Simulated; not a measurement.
Energy ranking of Cd₂BiO₂ structures

These are results of an electronic-structure code, DFT PBE, scalar-relativistic, plane waves, PAW, not measurements. All cells share a 420 eV cutoff and Γ-centred k meshes spaced at most about 0.3 Å⁻¹ (about 0.25 or finer for metals, 2π included). No spin polarisation.

Energies over the elements count from the elements' standard structures at the same level (O₂ as a molecule), with no fitted energy shifts.

Temperature and zero-point effects are left out. The comparison covers the computed candidates alone. No dispersion correction is applied, so the spacing and binding between layers, chains or molecules are poorly described (P6mm), and this can change margins and order among such cells. These runs have no spin–orbit coupling, which can matter for Bi. In P4/mmm, P6mm, P6/mmm, P-6m2 an odd number of electrons in the primitive cell allows no gap without spin; a larger cell or a magnetic state could open one.

Invented guesses were relaxed alike, and ends that match in structure were merged. ΔE counts from the first row. Coordination counts O atoms around Bi and Cd (those within 1.25 times the shortest such distance or 1.15 times the sum of covalent radii, 1.27 where that leaves under three; the shortest distance is added where it exceeds 1.18 times the sum of covalent radii). The ends were matched against large subsets of the Crystallography Open Database and the Materials Project, so a missing match doesn't prove that a structure is unreported.

```
#           reached from  type and space group  atoms  Å³/atom                      coordination  ΔE (meV/atom)  gap on mesh (eV)  in databases
1            random cell      P4/mmm (No. 123)      5     21.6                        Cd 2, Bi 4              0              0.00      no match
2            random cell        P6mm (No. 183)      5     27.7             Cd 3 from 2.6 Å, Bi 1            515              0.00      no match
3            random cell      P6/mmm (No. 191)      5     23.8             Cd 6 from 2.9 Å, Bi 2            532              0.00      no match
4  Sr2ZnAs2 type (P-6m2)       P-6m2 (No. 187)      5     21.8  Cd 6 from 3.0 Å, Bi 6 from 3.0 Å            923              0.00      no match
```

The lowest: Space group P4/mmm (No. 123), tetragonal, a = 4.913 Å, c = 4.465 Å. Around Cd lie 2 O at 2.23 Å; Bi is surrounded by 4 O at 2.46 Å; O has 2 Cd at 2.23 Å and 2 Bi at 2.46 Å. Its energy over the elements is −0.38 eV/atom. A negative formation energy is needed for stability but isn't enough: competing phases decide. An observed structure of this formula, if there is one, may be missing.

```cif
data_structure
_symmetry_space_group_name_H-M 'P4/mmm'
_symmetry_Int_Tables_number 123
_cell_length_a 4.9134
_cell_length_b 4.9134
_cell_length_c 4.4645
_cell_angle_alpha 90.000
_cell_angle_beta 90.000
_cell_angle_gamma 90.000
_cell_volume 107.78
loop_
_atom_site_label
_atom_site_type_symbol
_atom_site_symmetry_multiplicity
_atom_site_Wyckoff_symbol
_atom_site_fract_x
_atom_site_fract_y
_atom_site_fract_z
_atom_site_occupancy
Cd1 Cd 2 f 0.50000 0.00000 0.00000 1
Bi1 Bi 1 d 0.50000 0.50000 0.50000 1
O1 O 2 e 0.50000 0.00000 0.50000 1
```

The second: Space group P6mm (No. 183), hexagonal, a = 4.473 Å, c = 8.003 Å. Cd is surrounded by 3 Cd at 2.58 Å and 3 O at 2.59 Å; around Bi lie 1 O at 1.97 Å and 1 O at 3.12 Å; O on its first site has 6 Cd at 2.59 Å, 1 O at 2.92 Å and 1 Bi at 3.12 Å; around O on its second site lie 1 Bi at 1.97 Å and 1 O at 2.92 Å. Counting O atoms around Bi and Cd, the first has Cd 2, Bi 4 and the second has Cd 3 from 2.6 Å, Bi 1. Cells relaxed within their symmetry can be saddle points. Some structure types and database cells were kept out of the candidates from the start, so a known form may be missing.
